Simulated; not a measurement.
# Structure search for ScGa2N3

These are results of DFT PBE, scalar-relativistic, plane waves, PAW, not measurements. All cells share a 420 eV cutoff and Γ-centred k meshes spaced at most about 0.3 Å⁻¹ (2π included). No spin polarisation.

Formation energies are uncorrected and refer to the elements' standard structures at the same level (N₂ as a molecule).

All energies are static (0 K, no zero-point motion). The comparison covers the computed candidates alone. Kohn–Sham gaps at this level usually fall short of measured ones.

Invented guesses were relaxed alike, and ends that match in structure were merged. ΔE counts from the first row. Coordination counts N atoms around Ga and Sc (those within 1.25 times the shortest such distance or 1.15 times the sum of covalent radii). The ends were matched against large subsets of the Crystallography Open Database and the Materials Project, so a missing match doesn't prove that a structure is unreported.

| # | reached from | type and space group | atoms | Å³/atom | coordination | ΔE (meV/atom) | gap on mesh (eV) | in databases |
| --- | --- | --- | --- | --- | --- | --- | --- | --- |
| 1 | Sc and Ga ordered on zinc blende sites | I-4m2 (No. 119) | 6 | 12.7 | Sc 4, Ga 4 | 0 | 1.76 | no match |
| 2 | Sc and Ga ordered on rock salt sites | P-3m1 (No. 164) | 6 | 10.3 | Sc 6, Ga 6 | 178 | 1.36 | no match |
| 3 | Sc and Ga ordered on rock salt sites | I4/mmm (No. 139) | 6 | 10.4 | Sc 6, Ga 6 | 187 | 0.97 | no match |

The lowest: Space group I-4m2 (No. 119), tetragonal, a = 3.300 Å, c = 13.992 Å. Sc is surrounded by 4 N at 2.08 Å; around Ga lie 4 N at 1.99 Å; N on a site of symmetry 2mm has 2 Ga at 1.99 Å and 2 Sc at 2.08 Å; around N on a site of symmetry -4m2 lie 4 Ga at 1.99 Å. Its energy over the elements is −0.765 eV/atom. A negative formation energy is needed for stability but isn't enough: competing phases decide. An observed structure of this formula, if there is one, may be missing.

```cif
data_structure
_symmetry_space_group_name_H-M 'I-4m2'
_symmetry_Int_Tables_number 119
_cell_length_a 3.3002
_cell_length_b 3.3002
_cell_length_c 13.9923
_cell_angle_alpha 90.000
_cell_angle_beta 90.000
_cell_angle_gamma 90.000
_cell_volume 152.40
loop_
_atom_site_label
_atom_site_type_symbol
_atom_site_symmetry_multiplicity
_atom_site_Wyckoff_symbol
_atom_site_fract_x
_atom_site_fract_y
_atom_site_fract_z
_atom_site_occupancy
Sc1 Sc 2 b 0.50000 0.50000 0.00000 1
Ga1 Ga 4 e 0.50000 0.50000 0.32940 1
N1 N 4 f 0.50000 0.00000 0.40928 1
N2 N 2 c 0.00000 0.50000 0.25000 1
```

The second: Space group P-3m1 (No. 164), trigonal, a = 3.098 Å, c = 7.453 Å. Sc has 6 N at 2.21 Å, 6 Ga at 3.07 Å and 6 Sc at 3.10 Å; Ga has 6 N at 2.15–2.17 Å, 9 Ga at 3.04–3.10 Å and 3 Sc at 3.07 Å; N on a site of symmetry 3m is surrounded by 3 Ga at 2.15 Å and 3 Sc at 2.21 Å; N on a site of symmetry -3m is surrounded by 6 Ga at 2.17 Å. Counting N atoms around Ga and Sc, the first has Sc 4, Ga 4 and the second has Sc 6, Ga 6. Shaken at random and relaxed again, row 1 came back. Shaken at random and relaxed again, row 2 came back. Cells without such a test can be saddle points. Some candidate types were left out of the draw beforehand, so a known form may be missing.
